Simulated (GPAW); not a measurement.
# NbW (P-6m2) in GPAW: single point with PBE

Aim: the single point of NbW with PBE.

Everything below comes from runs of GPAW 26.7.0. Logs are shortened: lines on timing, memory, paths and dates and some standing lists are left out, and cuts for length are marked. The log counts tension as positive stress, the text compression.

## (1) The structure

Symmetry: P-6m2, No. 187, hexagonal system. Conventional cell: a = 2.801 Å, b = 2.801 Å, c = 3.993 Å, α = 90.00°, β = 90.00°, γ = 120.00°. Nb (site symmetry -6m2) is surrounded by 6 W at 2.57 Å and 6 Nb at 2.80 Å. Around W (site symmetry -6m2) lie 6 Nb at 2.57 Å and 6 W at 2.80 Å.

The cell was built by a generator and needn't be a form met in nature.

## (2) Single point, PBE

run.py reads:

```python
from ase import Atoms
from ase.dft.bandgap import bandgap
from ase.io import write
from ase.units import GPa
from gpaw import GPAW, PW

atoms = Atoms(['Nb', 'W'],
              cell=[[2.8006503063, 0.0, 0.0],
                    [-1.4003251532, 2.4254343124, 0.0],
                    [0.0, 0.0, 3.9932808]],
              scaled_positions=[[0.33333333, 0.66666667, 0.0],
                                [0.6666666633, 0.3333333367, 0.5]],
              pbc=True)

calc = GPAW(mode=PW(500),
            xc='PBE',
            kpts={'size': (9, 9, 6), 'gamma': True},
            occupations={'name': 'fermi-dirac', 'width': 0.05},
            nbands=26,
            maxiter=120,
            txt='gpaw.txt')
atoms.calc = calc
energy = atoms.get_potential_energy()
forces = atoms.get_forces()
stress = atoms.get_stress()
calc.write('gs.gpw')
write('result.traj', atoms)
print(f'Energy: {energy:.6f} eV')
print('Forces (eV/A):')
print(forces.round(4))
print('Stress (GPa):', (stress / GPa).round(3))
print('Fermi level:', round(calc.get_fermi_level(), 4), 'eV')
print(f'Gap: {bandgap(calc)[0]:.4f} eV, direct: {bandgap(calc, direct=True)[0]:.4f} eV')
```

Potentials or basis: GPAW PAW data sets (gpaw-data 1.2.1), pw.

Launch:

```console
$ OMP_NUM_THREADS=1 python run.py
```

gpaw.txt:

```text
__  _  _
 | _ |_)|_||  |
 |__||  | ||/\| - 26.7.0

Input parameters:
  mode=PW(ecut=500.0),
  kpts=MonkhorstPack(size=(9, 9, 6), gamma=True),
  maxiter=120,
  nbands=26,
  occupations=Occupations(name='fermi-dirac', width=0.05),
  xc=XC(name='PBE')

Diagonalizing LCAO Hamiltonian
Converting LCAO to pw mode

          W

        Nb

Atoms  # Å, Bohr magnetons
|   | symbol |         x |        y |        z |    initial magnetic moments |
|---|--------|-----------|----------|----------|-----------------------------|
| 0 |     Nb | -0.000000 | 1.616956 | 0.000000 | ( 0.0000,  0.0000,  0.0000) |
| 1 |      W |  1.400325 | 0.808478 | 1.996640 | ( 0.0000,  0.0000,  0.0000) |

Unit cell  # Å
| periodic |         x |        y |        z |  lengths |     angles |
|----------|-----------|----------|----------|----------|------------|
|      yes |  2.800650 | 0.000000 | 0.000000 | 2.800650 |  90.000000 |
|      yes | -1.400325 | 2.425434 | 0.000000 | 2.800650 |  90.000000 |
|      yes |  0.000000 | 0.000000 | 3.993281 | 3.993281 | 120.000000 |

Number of symmetries: 12
Symmetry operations  # r_c * U_cc + t_c -> r_c
|    | kind |            matrix            |
|----|------|------------------------------|
|  0 |  σ   |  1, 1, 0,  0,-1, 0,  0, 0, 1 |
|  1 |  C2  |  1, 1, 0,  0,-1, 0,  0, 0,-1 |
|  2 |  E   |  1, 0, 0,  0, 1, 0,  0, 0, 1 |
|  3 |  σ   |  1, 0, 0,  0, 1, 0,  0, 0,-1 |
|  4 |  C3  |  0, 1, 0, -1,-1, 0,  0, 0, 1 |
|  5 |  S3  |  0, 1, 0, -1,-1, 0,  0, 0,-1 |
|  6 |  σ   |  0,-1, 0, -1, 0, 0,  0, 0, 1 |
|  7 |  C2  |  0,-1, 0, -1, 0, 0,  0, 0,-1 |
|  8 |  σ   | -1, 0, 0,  1, 1, 0,  0, 0, 1 |
|  9 |  C2  | -1, 0, 0,  1, 1, 0,  0, 0,-1 |
| 10 |  C3  | -1,-1, 0,  1, 0, 0,  0, 0, 1 |
| 11 |  S3  | -1,-1, 0,  1, 0, 0,  0, 0,-1 |

BZ-sampling:
  Number of BZ points: 486
  Number of IBZ points: 48

  Monkhorst-Pack size: [9, 9, 6]
  Monkhorst-Pack shift: [0.0, 0.0, 0.08333333333333333]

K-points  # in reciprocal-cell coordinates
|     |                                coordinates |     weight |
|-----|--------------------------------------------|------------|
|   0 | (  0.00000000,   0.00000000,   0.00000000) | 0.00205761 |
|   1 | (  0.00000000,   0.00000000,   0.16666667) | 0.00411523 |
|   2 | (  0.00000000,   0.00000000,   0.33333333) | 0.00411523 |
|   3 | (  0.00000000,   0.00000000,   0.50000000) | 0.00205761 |
|   4 | (  0.11111111,   0.00000000,   0.00000000) | 0.01234568 |
|   5 | (  0.11111111,   0.00000000,   0.16666667) | 0.02469136 |
|   6 | (  0.11111111,   0.00000000,   0.33333333) | 0.02469136 |
|   7 | (  0.11111111,   0.00000000,   0.50000000) | 0.01234568 |
|   8 | (  0.22222222,  -0.11111111,   0.00000000) | 0.01234568 |
|   9 | (  0.22222222,  -0.11111111,   0.16666667) | 0.02469136 |
| ... |                                            |            |
|  47 | (  0.44444444,   0.44444444,   0.50000000) | 0.01234568 |

Plane wave coefficients: 701
Cutoff: 500.0 eV

Spin-components: 1 (collinear spins)
Bands:           26
Projectors:      12
Spin-degeneracy: 2
Datatype:        complex128

Parallelization:
  kpt:    1
  domain: 1
  band:   1

Density:
  Valence electrons: 27.0
  Components: 1
  Grid points: [15 15 21]
  Charge: 0.0  # |e|

Potential:
  Grid points: [15 15 21]

species:
  Nb:
    name:    Niobium
    Z:       41.0
    valence: 13
    core:    28
    charge:  0.0  # [|e|]
    compensation charges:
      type: gauss
      rc: 0.40  # [Å]
      lmax: 2
    cutoffs:
      filter: 2.35  # [Å]
      core: 1.51  # [Å]
    projectors
    | kind |    occ | energy [eV] | rcut [Å] |
    |------|--------|-------------|----------|
    |   4s |  2.000 |     -58.361 |    1.323 |
    |   5s |  1.000 |      -3.980 |    1.323 |
    |   4p |  6.000 |     -34.526 |    1.323 |
    |   5p |  0.000 |      -1.111 |    1.323 |
    |   4d |  4.000 |      -3.041 |    1.244 |
    |    d |        |      24.171 |    1.244 |

    Using partial waves for Nb as LCAO basis

  W:
    name:    Tungsten
    Z:       74.0
    valence: 14
    core:    60
    charge:  0.0  # [|e|]
    compensation charges:
      type: gauss
      rc: 0.40  # [Å]
      lmax: 2
    cutoffs:
      filter: 2.36  # [Å]
      core: 3.02  # [Å]
    projectors
    | kind |    occ | energy [eV] | rcut [Å] |
    |------|--------|-------------|----------|
    |   5s |  2.000 |     -78.830 |    1.344 |
    |   6s |  2.000 |      -5.697 |    1.344 |
    |   5p |  6.000 |     -43.233 |    1.355 |
    |   6p |  0.000 |      -1.367 |    1.355 |
    |   5d |  4.000 |      -4.494 |    1.228 |
    |    d |        |      22.717 |    1.228 |

    Using partial waves for W as LCAO basis

Reference energy: -542677.819444  # eV

eigensolver:
  PPCG
  Converge bands: occupied
  niter=2

density mixing:
  MSR1-Mixer
  Pratt-step length: 0.05
  Maximum mixing coefficient: 0.75
  Old densities: 10
  SVD Regularization: 0.005
  Good broyden scale: 1.0
  Trust region scale: 1.0
  Backstep threshold: 4.0
  History deletion threshold: 6.0
  Fourier metric: weight=20.0, sigma=0.015

occupation numbers:
  Fermi-Dirac:
    width: 0.0500  # eV

poisson solver:
  ecut: 4000.0  # eV

xc functional:
  name: PBE with 2 nearest neighbor stencil

convergence criteria:
- Maximum [total energy] change in last 3 cyles: 0.0005 eV / valence electron
- Maximum integral of absolute [dens]ity change: 0.0001 electrons / valence electron
- Maximum integral of absolute [eigenst]ate change: 4e-08 eV^2 / valence electron
maximum number of iterations: 120

SCF iterations
|iter     | |      energy | eigst |  dens |
|---------|-|-------------|-------|-------|
|iter:   1| |  -20.019036 | +0.12 |       |
|iter:   2| |  -19.729853 | -2.60 | -1.17 |
|iter:   3| |  -19.204557 | -2.11 | -1.24 |
|iter:   4| |  -19.124443 | -2.38 | -1.58 |
|iter:   5| |  -19.127878 | -3.99 | -2.22 |
|iter:   6| |  -19.129456c| -4.47 | -2.52 |
|iter:   7| |  -19.129470c| -5.82 | -3.31 |
|iter:   8| |  -19.129476c| -7.18 | -3.95 |
|iter:   9| |  -19.129476c| -8.32c| -4.59c|

Converged in 9 steps
Energy contributions relative to reference atoms: (reference = -542677.819444)

Energy contributions:
  Kinetic:          62.949693
  Coulomb:         -55.990931
  Zero:             -0.210814
  External:          0.000000
  Xc:              -25.871604
  Entropy:          -0.011640
  Spinorbit:         0.000000
  ----------------------------
  Free energy:     -19.135296
  Extrapolated:    -19.129476

dipole moment: (0.287774, -0.166143, -14.548529)  # |e|*Ang

Fermi level: 16.666
Eigenvalues  # (at kpt = [0.000, 0.000, 0.000])
| band index |      eig [eV] | occ [0-2] |
|------------|---------------|-----------|
|          0 |       -56.304 |     2.000 |
|        ... |               |           |
|          4 |       -20.446 |     2.000 |
|          5 |       -13.493 |     2.000 |
|          6 |       -12.895 |     2.000 |
|          7 |       -12.895 |     2.000 |
|          8 |         8.170 |     2.000 |
|          9 |        10.699 |     2.000 |
[... 8 lines left out ...]
|         18 |        21.997 |     0.000 |
|         19 |        21.997 |     0.000 |
|        ... |               |           |
|         25 |        40.366 |     0.000 |

No gap
No difference between direct/indirect transitions

Forces  # eV/Ang
|        x |        y |       z |
|----------|----------|---------|
| -0.00000 |  0.00000 | 0.00000 |  # Nb   0
| -0.00000 | -0.00000 | 0.00000 |  # W    1

Stress tensor  # eV/Ang^3
|         x |         y |         z |
|-----------|-----------|-----------|
| -0.506215 | -0.000000 |  0.000000 |
| -0.000000 | -0.506215 |  0.000000 |
|  0.000000 |  0.000000 | -0.585555 |

# Writing to gs.gpw (mode='')
```

stdout:

```text
Energy: -19.129476 eV
Forces (eV/A):
[[-0.  0.  0.]
 [-0. -0.  0.]]
Stress (GPa): [-81.105 -81.105 -93.816   0.      0.     -0.   ]
Fermi level: 16.666 eV
Gap: 0.0000 eV, direct: 0.0000 eV
```

It took 14 s on 1 thread of Arm Neoverse V2, shared host; peak memory 0.15 GiB.

What came out:

```
Free energy            : -19.1353 eV
Pressure               : 85.3 GPa
Band gap on the k mesh : none (metal or under the smearing width)
```

Stress tensor (GPa, compression positive):
```
81.10  0.00  0.00
 0.00 81.10  0.00
 0.00  0.00 93.82
```

Caveat: the cutoff is short for stress and forces, so pressures can be off by a GPa or more; the pressure on the cell as given is tens of GPa. Spin-orbit coupling is left out, which matters for the levels of W.
